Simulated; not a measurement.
**5 guesses for Al3VF and where they end**

The calculation used an electronic-structure code, DFT PBE, scalar-relativistic, plane waves, PAW. All cells share a 420 eV cutoff and Γ-centred k meshes spaced at most about 0.3 Å⁻¹ (about 0.25 or finer for metals, 2π included). Collinear spin in cells that started with moments and kept them past the coarse steps, no spin elsewhere.

Each guess was relaxed in cell and atoms at zero pressure, within the symmetry of its start. All energies are static (0 K, no zero-point motion). Coordination counts Al or V atoms around F (for each partner element, those within 1.25 times its shortest distance or 1.15 times the sum of covalent radii, where it is the nearest in units of that sum or under 1.3; the shortest distance is added where it is long for a bond).

| guess | made from | start group | V start (Å³/atom) | end group | V end (Å³/atom) | coordination at the end | gap on mesh (eV) | largest moment (μB) | E over the lowest end (meV/atom) |
| --- | --- | --- | --- | --- | --- | --- | --- | --- | --- |
| 1 | Cr3IrN type | Pm-3m | 14.2 | Pm-3m (antiperovskite) | 14.6 | F 6 | 0 | - | 85 |
| 2 | PrBPt3 type | P4mm | 13.6 | P4mm | 22.1 | F 4 from 2.3 Å | 0 | - | 281 |
| 3 | CaNiH3 type | Pm-3m | 11.7 | ? | ? | ? | ? | ? | ? |
| 4 | random cell | Immm | 13.9 | Immm | 15.3 | F 4 | 0 | 2.0 | 0 |
| 5 | random cell | P-4m2 | 14.5 | P4/mmm | 18.0 | F 2 | 0 | - | 403 |

Guess 3 as it starts:

```yaml
crystal:
  lattice:
    - [3.88280, 0.00000, 0.00000]
    - [0.00000, 3.88280, 0.00000]
    - [0.00000, 0.00000, 3.88280]
  atoms:
    - { symbol: Al, position: [0.50000, 0.00000, 0.00000] }
    - { symbol: Al, position: [0.00000, 0.50000, 0.00000] }
    - { symbol: Al, position: [0.00000, 0.00000, 0.50000] }
    - { symbol: V, position: [0.00000, 0.00000, 0.00000] }
    - { symbol: F, position: [0.50000, 0.50000, 0.50000] }
```

Problem. Predict the end of this guess and its energy over the lowest end.

Solution. It ends in the antiperovskite type, space group Pm-3m (No. 221), with a = 4.969 Å, 24.5 Å³/atom and no gap, with moments up to 2.4 μB. It lies 0.69 eV/atom over the lowest end, above guess 5 and so the highest of the set. Counting Al or V atoms around F, this end has F 12 from 3.5 Å and the lowest (guess 4) has F 4.

Space group Pm-3m (No. 221). a = 4.969 Å, b = 4.969 Å, c = 4.969 Å, α = 90.00°, β = 90.00°, γ = 90.00°
| atom | site | symmetry | x | y | z |
| --- | --- | --- | --- | --- | --- |
| Al | 3d | 4/mm.m | 0.5000 | 0.0000 | 0.0000 |
| V | 1a | m-3m | 0.0000 | 0.0000 | 0.0000 |
| F | 1b | m-3m | 0.5000 | 0.5000 | 0.5000 |

Formation energies are uncorrected and refer to the elements' standard structures at the same level (F₂ as a molecule).

Problem. Is the lowest end bound against the elements?

Solution. Yes: its formation energy is −0.27 eV/atom. Whether it is stable depends on the other phases of the system, which aren't compared here.

No Hubbard U is applied to the 3d shell of V. The magnetic state reached may not be the lowest. Trial moments died out on the coarse mesh in Pm-3m, P4mm and P4/mmm; another magnetic start might hold. Cells relaxed within their symmetry can be saddle points. A lower structure may well exist outside this small set. Some types were kept out of the candidates beforehand, so the set may lack a known form.

Wall times with 5 atoms in the input, where recorded: PBE single point (3 runs), 4.7 to 24 s each; PBE cell relaxation (5 runs), 25 s to 5.4 min each. They ran on one thread of Arm Neoverse V2. Launch command: `dft run input.yaml --threads 1 --pin off --max-ram 2560MiB --backend cpu --events-out ev --progress --plain --runs-dir out`. Each time covers all that its run computed. The hosts were shared, and the program was a development build.
